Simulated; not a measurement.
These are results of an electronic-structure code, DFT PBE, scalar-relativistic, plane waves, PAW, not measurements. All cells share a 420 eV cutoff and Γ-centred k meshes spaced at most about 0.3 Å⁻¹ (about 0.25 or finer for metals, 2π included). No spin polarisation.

Each guess is relaxed in cell and atoms at zero pressure, on a coarse mesh first where it starts far from rest and then on a converged one. The steps can't lower the symmetry of the start, but it can rise. Energies are static (0 K, no zero-point motion).

Two unrelaxed guesses for Hf2AlN3:

A.

```
CELL_PARAMETERS angstrom
3.45532 0.00000 0.00000
-1.72766 2.99240 0.00000
0.00000 0.00000 16.58687
ATOMIC_POSITIONS crystal
Hf 0.33333 0.66667 0.33333
Hf 0.33333 0.66667 0.66667
Hf 0.66667 0.33333 0.16667
Hf 0.66667 0.33333 0.83333
Al 0.33333 0.66667 0.00000
Al 0.66667 0.33333 0.50000
N 0.33333 0.66667 0.12833
N 0.33333 0.66667 0.46167
N 0.33333 0.66667 0.79500
N 0.66667 0.33333 0.29500
N 0.66667 0.33333 0.62833
N 0.66667 0.33333 0.96167
```

B.

```
CELL_PARAMETERS angstrom
3.36761 0.00000 0.00000
-1.68381 2.91644 0.00000
0.00000 0.00000 17.46214
ATOMIC_POSITIONS crystal
Hf 0.66667 0.33333 0.58333
Hf 0.66667 0.33333 0.91667
Hf 0.33333 0.66667 0.08333
Hf 0.33333 0.66667 0.41667
Al 0.66667 0.33333 0.25000
Al 0.33333 0.66667 0.75000
N 0.00000 0.00000 0.00000
N 0.00000 0.00000 0.33333
N 0.00000 0.00000 0.66667
N 0.00000 0.00000 0.16667
N 0.00000 0.00000 0.50000
N 0.00000 0.00000 0.83333
```

**Question.** Which guess leads to the lower structure, and by how much?

**Answer.** B ends lower, by 49 meV/atom. A: P6_3mc at 14.3 Å³/atom → P6_3mc at 13.6 Å³/atom; B: P6_3/mmc at 14.3 Å³/atom → P6_3/mmc at 11.0 Å³/atom. Counting N atoms around Al and Hf (those within 1.25 times the shortest such distance or 1.15 times the sum of covalent radii, 1.27 where that leaves under three), the end of A has Hf 4, Al 4 and the end of B has Hf 6, Al 6. End of A. Conventional cell: a = 3.363 Å, c = 16.670 Å. Hf on its first site is surrounded by 3 N at 2.07 Å and 1 N at 2.20 Å; around Al lie 4 N at 1.91–2.00 Å; N on its first site has 1 Al at 1.91 Å and 3 Hf at 2.12 Å; 3 more sites not described. End of B. Conventional cell: a = 3.071 Å, c = 16.145 Å. Hf is surrounded by 6 N at 2.23–2.29 Å, 9 Hf at 3.07–3.23 Å and 3 Al at 3.22 Å; Al is surrounded by 6 N at 2.17 Å, 6 Al at 3.07 Å and 6 Hf at 3.22 Å; around N on a site of symmetry 3m lie 3 Al at 2.17 Å, 3 Hf at 2.29 Å and 1 N at 2.49 Å; 1 more site not described.

Ends held by symmetry can be saddle points. Neither end is the lowest form computed: that has Hf and Al ordered on rock salt sites, space group P-3m1 (No. 164) and lies 163 meV/atom below the better end. These runs have no spin–orbit coupling, which can matter for Hf. Some candidate types were left out of the draw beforehand, so a known form may be missing.
